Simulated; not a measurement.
# ThSb: finding the volume of zero pressure

An exercise on one series of results from a longer session: the logs are not shown, and one member is left open.

Computed with an electronic-structure code (DFT PBE, scalar-relativistic, plane waves, PAW, unless a step's input says otherwise).

### Starting point

The structure is cubic, space group F-43m (No. 216). Conventional cell: a = 7.448 Å, b = 7.448 Å, c = 7.448 Å, α = 90.00°, β = 90.00°, γ = 90.00°. Th (site symmetry -43m) is surrounded by 4 Sb at 3.23 Å. Sb (site symmetry -43m) has 4 Th at 3.23 Å as nearest neighbours.

Coordinates:

```
CELL_PARAMETERS angstrom
0.00000 3.72410 3.72410
3.72410 0.00000 3.72410
3.72410 3.72410 0.00000
ATOMIC_POSITIONS crystal
Th 0.00000 0.00000 0.00000
Sb 0.25000 0.25000 0.25000
```

Set-up of the first run:

input.yaml

```yaml
crystal:
  lattice:
    - [0.0, 3.7240961547, 3.7240961547]
    - [3.7240961547, 0.0, 3.7240961547]
    - [3.7240961547, 3.7240961547, 0.0]
  atoms:
    - { symbol: Th, position: [0.0, 0.0, 0.0] }
    - { symbol: Sb, position: [0.25, 0.25, 0.25] }
basis:
  ecutwfc: 420
kpoints:
  mp_grid: { grid: [4, 4, 4] }
hamiltonian:
  xc: pbe
scf:
  occupations: { method: gaussian, width: 0.1 }
output:
  forces: true
  stress: true
  eigenvalues: true
```

On the command line:

```bash
dft run input.yaml --threads 2 --pin off --max-ram 5632MiB --backend cpu --events-out ev --progress --plain --runs-dir out
```

Steps of the session up to this table: Coarse mesh, 51.65 Å³/atom; Coarse mesh, 49.92 Å³/atom; Coarse mesh, 47.42 Å³/atom; Coarse mesh, 45.05 Å³/atom; Coarse mesh, 44.52 Å³/atom; Fine mesh, 44.52 Å³/atom; Fine mesh, 44.34 Å³/atom; Fine mesh, 44.42 Å³/atom.

One of the session's tables, all rows but one given; the rest of the session is left out.

It belongs to the step «Pressure against volume». 

```
    mesh  volume (Å³/atom)  pressure (GPa)
   4×4×4            51.649           -5.02
   4×4×4            49.919           -4.17
   4×4×4            47.423           -2.57
   4×4×4            45.052           -0.54
   4×4×4            44.522            0.00
10×10×10            44.522               ?
10×10×10            44.344            0.08
10×10×10            44.422            0.00
```

Q: Estimate the row for 10×10×10, 44.522 from the others.

**Answer.** pressure (GPa): -0.10. In the column «pressure (GPa)» it lies between 4×4×4, 45.052 (-0.54) and 4×4×4, 44.522 (0.00).

Run times: 8 timed runs behind this (PBE single point; inputs of 2 atoms) took 0.95 to 3.4 s of wall time each (median 1.3 s), on 2 threads of Intel Xeon Platinum 8488C (Sapphire Rapids). The hosts were shared, and the program was a development build.
